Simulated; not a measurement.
Structure: Ba₂SeO as one 4-atom ordering (P4/mmm) on the rocksalt lattice, at its r2SCAN minimum. It is tetragonal, P4/mmm (No. 123); a = 4.401 Å, c = 6.235 Å in the conventional setting, 30.19 Å³ an atom. O has 6 Ba at 3.11–3.12 Å; Ba has 4 Se at 3.11 Å and 2 O at 3.12 Å; Se has 6 Ba at 3.11–3.12 Å; Ba has 4 O at 3.11 Å and 2 Se at 3.12 Å.

```cif
data_structure
_symmetry_space_group_name_H-M 'P4/mmm'
_symmetry_Int_Tables_number 123
_cell_length_a 4.4011
_cell_length_b 4.4011
_cell_length_c 6.2351
_cell_angle_alpha 90.000
_cell_angle_beta 90.000
_cell_angle_gamma 90.000
_cell_volume 120.77
loop_
_atom_site_label
_atom_site_type_symbol
_atom_site_symmetry_multiplicity
_atom_site_Wyckoff_symbol
_atom_site_fract_x
_atom_site_fract_y
_atom_site_fract_z
_atom_site_occupancy
O1 O 1 a 0.00000 0.00000 0.00000 1
Ba1 Ba 1 b 0.00000 0.00000 0.50000 1
Se1 Se 1 d 0.50000 0.50000 0.50000 1
Ba2 Ba 1 c 0.50000 0.50000 0.00000 1
```

The questions ask for values computed with a PAW code on this geometry. Values at 0 K without nuclear motion; no magnetic order is allowed, and the phase may be a hypothetical one.

Q: Is there a gap with PBE, and of what kind?

A: PBE gives a direct gap of 1.48 eV at Γ.

Q: Estimate the gap with PBE+SOC on 6×6×4.

A: With PBE+SOC the gap is 1.45 eV and direct, at Γ. The gap differs by -0.03 eV from PBE's.

Q: How does the gap change from PBE to r2SCAN (6×6×4)?

A: r2SCAN gives a direct gap of 1.81 eV at Γ. The gap differs by +0.33 eV from PBE's.

Q: Estimate the gap with HSE06 on 4×4×4.

A: The HSE06 gap is direct at Γ: 2.53 eV. The gap differs by +1.05 eV from PBE's.

Q: What does PBE0 give for the gap (4×4×4 mesh)?

A: PBE0 gives a direct gap of 3.25 eV at Γ. The gap differs by +1.77 eV from PBE's.

Q: What does G0W0@PBE with 360 empty bands, a screening cutoff of 120 eV and a 4×4×2 mesh give?

A: 2.16 eV (PBE's gap over the path plus the quasiparticle shift read on the mesh). Over the mesh points the PBE gap of 1.47 eV becomes a quasiparticle gap of 2.15 eV (direct at Γ), a change of +0.68 eV. Renormalisation factors Z lie between 0.66 and 0.80. The G0W0 figures hold for the stated bands, cutoff and mesh and aren't extrapolated.

Q: How strongly does the crystal screen a field with clamped ions (r2SCAN)?

A: ε∞: 4.54 along x and y, 4.49 along z. Born charges, averaged over directions: O -2.65, Ba +2.55, Se -2.46 e.

Only the levels marked +SOC include spin-orbit coupling.

The meshes of the hybrids are coarse, so their gaps aren't converged to the digits shown.

Cost: 9 timed runs behind this (inputs of 4 atoms) took 6.9 s to 3.1 min of wall time each (median 30 s), on 2 threads (processor not recorded). Among them: PBE band structure, 6.9 s; r2SCAN single point, 11 s; PBE relaxation, 14 s; r2SCAN relaxation, 28 s; HSE06 single point, 2 min; PBE0 single point, 2.1 min. The times give a sense of scale, and aren't a controlled comparison. The program was a development build.
